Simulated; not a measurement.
Theory: DFT PBE, scalar-relativistic, plane waves, PAW. Several structures of ScSb₃S were relaxed, and the powder pattern of one of them was computed from 10° to 70° in 2θ (λ = 1.5406 Å; lines under 1 % are left out).

Cu Kα1 powder pattern (kinematic, no thermal factors).
```
2θ (°)  relative intensity
 16.33                  40
 23.18                   3
 28.48                 100
 33.01                  80
 37.04                  21
 40.72                   2
 47.37                  57
 50.44                  11
 56.21                  43
 58.95                  19
 61.61                   5
 64.21                   1
 69.24                   9
```

Question: Which structure gives it?
A.

Space group R3:H (No. 146). a = 7.372 Å, b = 7.372 Å, c = 9.676 Å, α = 90.00°, β = 90.00°, γ = 120.00°
```csv
atom,site,symmetry,x,y,z
Sc,3a,3.,0.3333,0.6667,0.6385
Sb,9b,1,0.3100,0.9974,0.1562
S,3a,3.,0.3333,0.6667,0.1952
```

B.

Space group Pm-3m (No. 221). a = 5.423 Å, b = 5.423 Å, c = 5.423 Å, α = 90.00°, β = 90.00°, γ = 90.00°
```
atom  site  symmetry       x       y       z
  Sc    1b      m-3m  0.5000  0.5000  0.5000
  Sb    3c    4/mm.m  0.0000  0.5000  0.5000
   S    1a      m-3m  0.0000  0.0000  0.0000
```

C.

Space group P4/mmm (No. 123). a = 8.050 Å, b = 8.050 Å, c = 9.492 Å, α = 90.00°, β = 90.00°, γ = 90.00°
```
atom  site  symmetry       x       y       z
  Sc    1d     4/mmm  0.5000  0.5000  0.5000
  Sc    1c     4/mmm  0.5000  0.5000  0.0000
  Sb    2e      mmm. 0.0000  0.5000  0.5000
  Sb    4k      m.2m  0.2010  0.2010  0.5000
   S    2h       4mm  0.5000  0.5000  0.7584
```

Answer: B. Its strongest line, at 2θ = 28.48°, has d = λ/(2 sin θ) = 3.131 Å and is the (1 1 1) reflection of the conventional Pm-3m cell with a = 5.423 Å. The others have their strongest lines at 24.1° (A); 18.7° (C).

The cells needn't be stable.
